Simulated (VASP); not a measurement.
# BeSe in VASP 6.6.1, single-point calculation

INCAR

```
EDIFF = 1E-7
ISIF = 2
NBANDS = 11
NELM = 84
ENCUT = 520
LWAVE = .FALSE.
LREAL = .FALSE.
GGA = PE
NSW = 0
LCHARG = .FALSE.
SIGMA = 0.05
LASPH = .TRUE.
PREC = Accurate
IBRION = -1
ISMEAR = 2
```

KPOINTS

```
KPOINTS created by Atomic Simulation Environment
0
Monkhorst-Pack
8 8 8
0 0 0
```

POSCAR

```
Be Se
 1.0000000000000000
    -0.0099369862000000    2.5810353763000000    2.5810353763000000
     2.5810353763000000   -0.0099369862000000    2.5810353763000000
     2.5710983901000000    2.5710983901000000    0.0000000000000000
 Be  Se
   1   1
Cartesian
 -0.0000000000000000 -0.0000000000000000 -0.0019870982556248
  1.2855491950500000  1.2855491950500000  1.2925047864056247
```

The recommended PBE PAW datasets give the neutral cell 8 valence electrons.

Command

```
mpirun -np 1 vasp_std
```

OSZICAR

```
N       E                     dE             d eps       ncg     rms          rms(c)
DAV:   1     0.217115338440E+02    0.21712E+02   -0.36223E+03  3168   0.606E+02
DAV:   2    -0.769597765349E+01   -0.29408E+02   -0.28118E+02  4114   0.108E+02
DAV:   3    -0.896730092271E+01   -0.12713E+01   -0.12693E+01  4104   0.231E+01
DAV:   4    -0.897267412138E+01   -0.53732E-02   -0.53590E-02  3692   0.168E+00
DAV:   5    -0.897269132699E+01   -0.17206E-04   -0.17205E-04  3995   0.999E-02    0.334E+00
DAV:   6    -0.888839490076E+01    0.84296E-01   -0.46789E-02  3638   0.112E+00    0.208E+00
DAV:   7    -0.885679656009E+01    0.31598E-01   -0.87769E-02  3921   0.154E+00    0.244E-01
DAV:   8    -0.885788544355E+01   -0.10889E-02   -0.24586E-03  3591   0.287E-01    0.557E-02
DAV:   9    -0.885806036066E+01   -0.17492E-03   -0.19126E-04  4061   0.895E-02    0.284E-02
DAV:  10    -0.885807024500E+01   -0.98843E-05   -0.14559E-05  3810   0.201E-02    0.580E-03
DAV:  11    -0.885807494034E+01   -0.46953E-05   -0.66877E-06  3830   0.147E-02    0.253E-03
DAV:  12    -0.885807500357E+01   -0.63224E-07   -0.23450E-07  3968   0.303E-03
   1 F= -.88580750E+01 E0= -.88580750E+01  d E =-.187090E-16
```

From OUTCAR

```
k-points           NKPTS =    144   k-points in BZ     NKDIM =    144   number of bands    NBANDS=     11

   NELECT =       8.0000    total number of electrons

   dimension x,y,z NGX =    28 NGY =   28 NGZ =   28
   dimension x,y,z NGXF=    56 NGYF=   56 NGZF=   56

  energy-cutoff  :      520.00
  volume of cell :       34.39
      direct lattice vectors                 reciprocal lattice vectors
    -0.009936986  2.581035376  2.581035376    -0.192977744  0.192977744  0.193720708
     2.581035376 -0.009936986  2.581035376     0.192977744 -0.192977744  0.193720708
     2.571098390  2.571098390  0.000000000     0.194469415  0.194469415 -0.193720708

 k-points in reciprocal lattice and weights: KPOINTS created by Atomic Simulation Env
   0.06250000  0.06250000  0.06250000       0.004
   0.18750000  0.06250000  0.06250000       0.008
   0.31250000  0.06250000  0.06250000       0.008
   0.43750000  0.06250000  0.06250000       0.008
  -0.43750000  0.06250000  0.06250000       0.008
  -0.31250000  0.06250000  0.06250000       0.008
  -0.18750000  0.06250000  0.06250000       0.008
  -0.06250000  0.06250000  0.06250000       0.008
   ...

 E-fermi :   3.5103

 k-point     1 :       0.0625    0.0625    0.0625
  band No.  band energies     occupation
      1     -10.4336      2.00000
      2       2.8806      2.00000
      3       3.1756      2.00000
      4       3.2112      2.00000
      5       7.6866      0.00000
      6       8.3225      0.00000
      7       8.3862      0.00000
      8       8.5614      0.00000
      9      15.2962      0.00000
     10      15.3692      0.00000
     11      15.3824      0.00000

 k-point     2 :       0.1875    0.0625    0.0625
  band No.  band energies     occupation
      1     -10.2366      2.00000
      2       1.5323      2.00000
      3       2.6407      2.00000
      4       3.1020      2.00000
      5       7.9711      0.00000
      6       8.5936      0.00000
      7       8.8843      0.00000
      8       9.8390      0.00000
      9      14.1315      0.00000
     10      14.7834      0.00000
     11      15.9080      0.00000

 k-point     3 :       0.3125    0.0625    0.0625
  band No.  band energies     occupation
      1      -9.8021      2.00000
      2      -0.4315      2.00000
      3       2.2014      2.00000
      4       2.7107      2.00000
      5       7.9286      0.00000
      6       9.1050      0.00000
      7       9.4149      0.00000
      8      11.6506      0.00000
      9      13.9783      0.00000
     10      15.0766      0.00000
     11      15.9067      0.00000

 k-point     4 :       0.4375    0.0625    0.0625
  band No.  band energies     occupation
      1      -9.3216      2.00000
      2      -1.8993      2.00000
      3       1.9753      2.00000
      4       2.3305      2.00000
      5       7.8360      0.00000
      6       9.3064      0.00000
      7       9.3409      0.00000
      8      13.0135      0.00000
      9      15.3714      0.00000
     10      15.6630      0.00000
     11      17.1987      0.00000

 k-point     5 :      -0.4375    0.0625    0.0625
  band No.  band energies     occupation
      1      -9.1528      2.00000
      2      -2.3230      2.00000
      3       2.0082      2.00000
      4       2.1303      2.00000
      5       7.8012      0.00000
      6       9.1696      0.00000
      7       9.4249      0.00000
      8      13.3135      0.00000
      9      16.0761      0.00000
     10      17.2494      0.00000
     11      17.4718      0.00000

 ...

  Total        0.1907629      0.1907629      0.1898340      0.1117507      0.0000000      0.0000000
  in kB        8.8878972      8.8878972      8.8446196      5.2066146      0.0000000      0.0000000
  external PRESSURE =       8.8734713 kB  Pullay stress =       0.0000000 kB

 POSITION                                       TOTAL-FORCE (eV/Angst)
 -----------------------------------------------------------------------------------
      2.57110      2.57110      5.16008        -0.000000     -0.000000     -0.003406
      1.28555      1.28555      1.29250         0.000000      0.000000      0.003406
 -----------------------------------------------------------------------------------
    total drift:                                0.000000      0.000000      0.000030

  FREE ENERGIE OF THE ION-ELECTRON SYSTEM (eV)
  ---------------------------------------------------
  free  energy   TOTEN  =        -8.8580750036 eV

  energy  without entropy=       -8.8580750036  energy(sigma->0) =       -8.85807500
```

It converged. Results: gap between bands v and c on the k mesh 2.86 eV; least direct gap on the k mesh 4.48 eV; pressure 0.9 GPa. Band v is the last that the valence electrons fill when counted band by band, and c is the next.

The shifted mesh misses Γ, so a band edge there is missed.

On sound settings PBE gives a gap of 2.61 eV on its mesh and a pressure of 0.9 GPa for the intended cell.

The run took about 40 s on one core of a shared host (Intel Xeon Platinum 8488C) and held 0.2 GiB at most.
